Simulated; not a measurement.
Structures of MgBe3: which is lowest?

Plane-wave DFT with scalar-relativistic PAW potentials, cutoff 420 eV, Γ-centred meshes chosen by cell and gap, Gaussian smearing with energies taken to zero width. Every cell was relaxed (cell and atoms) in a run of its own, within the symmetry of its start. Functional: PBE.

Relaxed structures (starts from databases or built by putting these elements on another compound's sites):
A. Fm-3m, 4 atoms in the computed cell, a = 5.605 Å; sites (symmetry × multiplicity) Mg m-3m × 4, Be -43m × 8 + m-3m × 4; start: built
B. R-3c, 8 atoms in the computed cell, a = 6.007 Å, c = 8.984 Å; sites (symmetry × multiplicity) Mg -3. × 6, Be .2 × 18; start: built
C. R-3m, 4 atoms in the computed cell, a = 3.650 Å, c = 12.893 Å; sites (symmetry × multiplicity) Mg -3m × 3, Be -3m × 3 + 3m × 6; start: built

Q: Rank them by energy. Could pressure change the order?

A:
```csv
structure,group,E − E(lowest) (meV/atom),V (Å³/atom),gap on mesh (eV)
C,R-3m,0.0,12.40,0.00
A,Fm-3m,253,11.01,0.00
B,R-3c,279,11.70,0.00
```

C is lowest, 253 meV/atom under A. A is denser by 1.39 Å³/atom, so pressure favours it: ΔE/ΔV, with ΔE in eV and 1 eV/Å³ = 160.2 GPa, gives about 29 GPa for equal enthalpy if both cells were rigid; at such pressures compression changes ΔV much, so this is a scale only. Other structures may lie lower than all of these, and vibrations aren't counted.

Time and hardware: 3 timed runs behind this (PBE cell relaxation; inputs of 4 to 8 atoms) took 5.3 to 76 s of wall time each, on one thread of AMD EPYC 9B45 (Zen 5) or Arm Neoverse V1. Launch command: `dft run input.yaml --threads 1 --pin off --max-ram 2560MiB --backend cpu --events-out ev --progress --plain --runs-dir out`. The hosts were shared with other jobs. The program was a development build.
